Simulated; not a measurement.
The elements of this relaxed trial crystal are hidden behind letters.

```
lattice vectors (Å)
   4.2595    0.0000    0.0000
   0.0000    4.2595    0.0000
   0.0000    0.0000    4.3049
fractional positions
X 0.5000 0.5000 0.0000
Z 0.0000 0.0000 0.0000
Q 0.5000 0.5000 0.5000
```

All numbers below come from DFT PBE, scalar-relativistic, plane waves, PAW. The final run on the 3-atom cell used 420 eV, a Γ-centred 12×12×12 mesh, 0.10 eV smearing and no spin polarisation.

```
Space group                                 : P4/mmm (No. 123)
Conventional cell                           : a = 4.260 Å, c = 4.305 Å
Volume per atom                             : 26.04 Å³
Density                                     : 5.54 g/cm³
Formation energy                            : −0.71 eV/atom
Gap on the 12×12×12 mesh of the 3-atom cell : 0 eV (a metal)
```

Energies are uncorrected and count from the elements' standard states at the same level.

**Question.** X is a p-block element of period 6, Z is a p-block element of period 3 and Q is a p-block element of period 2. Which elements are they?

**Answer.** X = Bi, Z = Cl, Q = O, so the formula is BiClO. Density times volume gives a mean mass of 5.54 × 26.04/1.6605 = 86.9 u per atom, and this set has 86.8 u. Bi is surrounded by 2 O at 2.15 Å and 4 Cl at 3.01 Å; Cl is surrounded by 4 Bi at 3.01 Å; O is surrounded by 2 Bi at 2.15 Å. Other sets within the hints have nearly the same mass, so mass alone doesn't settle it; this one was computed.

These runs have no spin–orbit coupling, which can matter for Bi. The zero gap may come from the functional, which often closes small gaps. Symmetry constrained the relaxation, so the result can be a saddle point.

Wall time of the runs with 3 atoms in the input, where recorded: PBE single point, 1.7 s; PBE cell relaxation (2 runs), 9.3 to 66 s each. They ran on one thread of Arm Neoverse V1. Launch command: `dft run input.yaml --threads 1 --pin off --max-ram 2048MiB --backend cpu --events-out ev --progress --plain --runs-dir out`. This isn't a like-for-like benchmark. The hosts were shared, and the program was a development build.
